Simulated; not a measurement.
The elements of this relaxed trial crystal are hidden behind letters.

```
lattice vectors (Å)
  -1.5154    1.5154    6.2807
   1.5154   -1.5154    6.2807
   1.5154    1.5154   -6.2807
fractional positions
X 0.0000 0.0000 0.0000
Z 0.6701 0.6701 0.0000
Z 0.3299 0.3299 0.0000
Q 0.8264 0.8264 0.0000
Q 0.5000 0.5000 0.0000
Q 0.1736 0.1736 0.0000
```

Method: DFT PBE, scalar-relativistic, plane waves, PAW. Cutoff 420 eV, Γ-centred 12×12×12 mesh (6-atom cell), Gaussian smearing of 0.02 eV, no spin polarisation.

```
Space group                                 : I4/mmm (No. 139)
Conventional cell                           : a = 3.031 Å, c = 12.561 Å
Volume per atom                             : 9.62 Å³
Density                                     : 4.06 g/cm³
Energy over the elements                    : −1.308 eV/atom
Gap on the 12×12×12 mesh of the 6-atom cell : 0.73 eV
```

Energies are uncorrected and count from the elements' standard states at the same level.

Task: X is a d-block element of period 4, Z is a p-block element of period 3 and Q is a p-block element of period 2. Which elements are they?

Result: X = Sc, Z = Al, Q = N, so the formula is ScAl2N3. Density times volume gives a mean mass of 4.06 × 9.62/1.6605 = 23.5 u per atom, and this set has 23.5 u. Sc has 6 N at 2.14–2.18 Å, 8 Al at 3.03 Å and 4 Sc at 3.03 Å; Al is surrounded by 1 N at 1.96 Å, 5 N at 2.14 Å, 8 Al at 2.94–3.03 Å and 4 Sc at 3.03 Å; N on a site of symmetry 4mm is surrounded by 1 Al at 1.96 Å, 4 Al at 2.14 Å and 1 Sc at 2.18 Å; 1 more site not described. Other sets within the hints have nearly the same mass, so mass alone doesn't settle it; this one was computed.

Kohn–Sham gaps at this level usually fall short of measured ones. Symmetry constrained the relaxation, so the result can be a saddle point. Another cell of ScAl2N3 relaxed alike, in Cmc2_1, lies 129 meV/atom lower, so this cell isn't the stable form at this level.

Wall-clock times, where recorded: PBE single point (6 atoms), 2.9 s; PBE cell relaxation (3 runs, 6 to 12 atoms), 12 to 60 s each. They ran on one thread of Intel Xeon 6975P-C (Granite Rapids). Launch command: `dft run input.yaml --threads 1 --pin off --max-ram 2560MiB --backend cpu --events-out ev --progress --plain --runs-dir out`. This isn't a like-for-like benchmark. The hosts were shared with other jobs. The program was a development build.
